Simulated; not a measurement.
## Si started on an Al site in wurtzite AlN, 96 atoms, charge +1

All numbers come from an electronic-structure code (PAW, plane waves, no spin–orbit coupling) at the single k point (¼, ¼, ¼) without its symmetry partners. The atoms were relaxed with PBEsol in a fixed cell; other functionals are single points on those atoms unless said otherwise. The valence top and gap of the host come from its small cell on a dense mesh, with the band extrema sought between the mesh points, lined up by the mean potential, PBEsol gap 4.09 eV, HSE06 gap 5.54 eV. The charge correction uses an assumed dielectric constant of 8.5.

Cell: a = 9.341 Å, b = 10.787 Å, c = 9.967 Å, α = 90.00°, β = 90.00°, γ = 90.00°.

Nearest atoms after relaxation, from the placed atom (for vacancies from the middle of the vacant sites): N at 1.78 Å, N at 1.78 Å, N at 1.78 Å, N at 1.78 Å, Al at 3.07 Å, Al at 3.07 Å, Al at 3.07 Å, Al at 3.09 Å.

Chemical potentials μ are those of reference phases of the elements at zero temperature by the same functional (the usual solids, diamond for C, grey Sn, and the molecules H2, N2, O2, F2, Cl2, Br2 and S8).

```csv
functional,E(defect) − E(host) − Σ nμ + q·E_VBM (eV),monopole (eV),alignment (eV),formation energy at E_F = VBM (eV),moment (μB),"wall time, shared host"
PBEsol,-1.73,0.24,0.02,-1.47,0 (no spin),45 s on 7 threads of Neoverse-V2 (relaxation)
HSE06,-2.33,0.24,0.03,-2.06,0 (no spin),4.7 min on 7 threads of Neoverse-V2
```

HSE06 one-electron levels near the gap (the ten most localised at most), from the host's valence top, not corrected for the charge's images:

| level (eV) | spin | filling | atoms sharing it | element of the atom with most weight |
| --- | --- | --- | --- | --- |
| -0.30 | both | 2.00 | 54.1 | spread |
| -0.20 | both | 2.00 | 48.5 | spread |

All elements are taken at their own reference at once; growth conditions shift these energies, within the limits that competing phases set.

One k point and a cell of this size can leave errors of several tenths of an eV in such numbers.
